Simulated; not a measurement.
Relaxed sheet of SnS$_{2}$ (a trial structure of the 1T type), cell area A = 11.630 Å²:

```
CELL_PARAMETERS angstrom
3.66460 0.00000 0.00000
-1.83230 3.17364 0.00000
0.00000 0.00000 32.00000
ATOMIC_POSITIONS crystal
Sn 0.00000 0.00000 0.50000
S 0.33333 0.66667 0.54638
S 0.66667 0.33333 0.45362
```

The calculation used DFT PBE+D3(BJ), scalar-relativistic, plane waves, PAW. Settings: cutoff 420 eV, Γ-centred mesh 12×12×1 on the computed 3-atom cell, Gaussian smearing of 0.02 eV; no spin polarisation. The sheet is isolated along c (Coulomb cut-off).

Under biaxial strain, atoms relaxed, stress positive in compression; ΔE is the free energy at this smearing, of which the stress is the derivative:

```
strain (%)  σxx (N/m)  σyy (N/m)  ΔE (meV/cell) thickness (Å)
        -2      2.005      2.005          27.45          3.017
        +2     -1.654     -1.654          25.26          2.917
```

**Question.** Which in-plane elastic constants follow from the stresses?

**Answer.** With εxx = εyy = ε the tension along x is (C11 + C12)ε. The central difference gives C11 + C12 = (2.005 − (-1.654))/0.04 = 91.5 N/m and C22 + C12 = 91.5 N/m. The layer modulus for a change of area, (C11 + C22 + 2C12)/4, is 45.7 N/m.

**Question.** Do the energies agree?

**Answer.** The second difference [ΔE(−ε) + ΔE(+ε)]/(A·ε²) = (27.45 + 25.26) meV/(11.630 Å² × 0.0004) × 16.02 N/m per eV/Å² = 181.5 N/m should equal C11 + C22 + 2C12 = 182.9 N/m; they differ by 0.8 %, so the two routes agree. The stress in compression and in tension differ in size because of the third-order constants.

**Question.** The unstrained thickness between the outer atoms is 2.969 Å. How does it respond?

**Answer.** d ln t/dε = (2.917 − 3.017)/(2.969 × 0.04) = -0.84: the sheet thins as it is stretched, as its bonds turn towards the plane.

**Question.** The gap on the k mesh is 1.519 eV at −2 %, 1.575 eV unstrained and 1.613 eV at +2 %. What is its slope?

**Answer.** On the stretched side 19 meV a percent, on the compressed side 28 meV a percent.

The sheet resists compression more strongly than stretching, as expected of bonds whose repulsion rises steeply at short range. The thickness response of -0.84 shows that bond rotation is only part of the deformation: with Sn–S bonds of fixed length the sheet would thin far more, so the bonds must also lengthen under tension. The in-plane stiffness thus reflects both bond stretching and the softer bending of the S–Sn–S angles.

The gap widens from compression to tension, but less steeply on the stretched side. This probably reflects two opposing effects. Stretching weakens the overlap between neighbouring S 3p orbitals and lowers the top of the valence band, while weaker Sn 5s–S 3p antibonding lowers the conduction band edge and offsets part of the gain. The absolute gap is probably too small, as is usual for a semilocal functional. Equal biaxial strain fixes only the sum C11 + C12, so neither Young's modulus nor the in-plane Poisson ratio follows from these data.

Wall time of the runs with 3 atoms in the input, where recorded: PBE+D3(BJ) cell relaxation, 36 s; PBE+D3(BJ) relaxation (5 runs), 24 to 46 s each. They ran on one thread of Arm Neoverse V2. Launch command: `dft run input.yaml --threads 1 --pin off --max-ram 2560MiB --backend cpu --events-out ev --progress --plain --runs-dir out`. The times give a sense of scale, and aren't a controlled comparison. The hosts were shared, so the times are rough. The program was a development build.
